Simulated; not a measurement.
The elements of this relaxed trial crystal are hidden behind letters.

```
lattice vectors (Å)
   5.5445   -2.4899    0.0000
   5.5445    2.4899    0.0000
  -2.2073    0.0000    6.6816
fractional positions
X 0.9956 0.0044 0.0000
Z 0.0075 0.9925 0.5000
Z 0.3300 0.3294 0.6564
Z 0.6653 0.6691 0.8255
Z 0.3309 0.3347 0.1745
Z 0.6706 0.6700 0.3436
Q 0.2782 0.7271 0.2713
Q 0.2729 0.7218 0.7287
Q 0.5350 0.0987 0.9055
Q 0.9013 0.4650 0.0945
Q 0.5880 0.0752 0.4193
Q 0.9248 0.4120 0.5807
```

These are results of an electronic-structure code, DFT PBE, scalar-relativistic, plane waves, PAW, not measurements. Cutoff 420 eV, Γ-centred 6×6×4 mesh (12-atom cell), Gaussian smearing of 0.02 eV, no spin polarisation.

| Quantity | Value |
| --- | --- |
| Space group | C2 (No. 5) |
| Conventional cell | a = 11.089 Å, b = 4.980 Å, c = 7.037 Å, β = 108.3° |
| Volume per atom | 15.37 Å³ |
| Density | 4.78 g/cm³ |
| Formation energy | +0.017 eV/atom |
| Gap on the 6×6×4 mesh of the 12-atom cell | 1.01 eV |

Energies are uncorrected and count from the elements' standard states at the same level.

Task: X is a p-block element of period 3, Z is a p-block element of period 2 and Q is a p-block element of period 4. Which elements are they?

Result: X = Al, Z = B, Q = As, so the formula is AlB5As6. Density times volume gives a mean mass of 4.78 × 15.37/1.6605 = 44.2 u per atom, and this set has 44.2 u. Al is surrounded by 4 As at 2.36–2.37 Å; around B on a site of symmetry 2 lie 4 As at 2.10–2.17 Å; As on its first site has 3 B at 2.09–2.11 Å and 1 Al at 2.36 Å; 4 more sites not described. Other sets within the hints have nearly the same mass, so mass alone doesn't settle it; this one was computed.

Kohn–Sham gaps at this level usually fall short of measured ones. Symmetry constrained the relaxation, so the result can be a saddle point. Another cell of AlB5As6 relaxed alike, in P-4m2, lies 17 meV/atom lower, so this cell isn't the stable form at this level.

Wall times with 12 atoms in the input, where recorded: PBE single point, 28 s; PBE cell relaxation (3 runs), 3.1 to 8.2 min each. They ran on one thread of AMD EPYC (Zen 3). Launch command: `dft run input.yaml --threads 1 --pin off --max-ram 2560MiB --backend cpu --events-out ev --progress --plain --runs-dir out`. The times give a sense of scale, and aren't a controlled comparison. The hosts were shared with other jobs. The program was a development build.
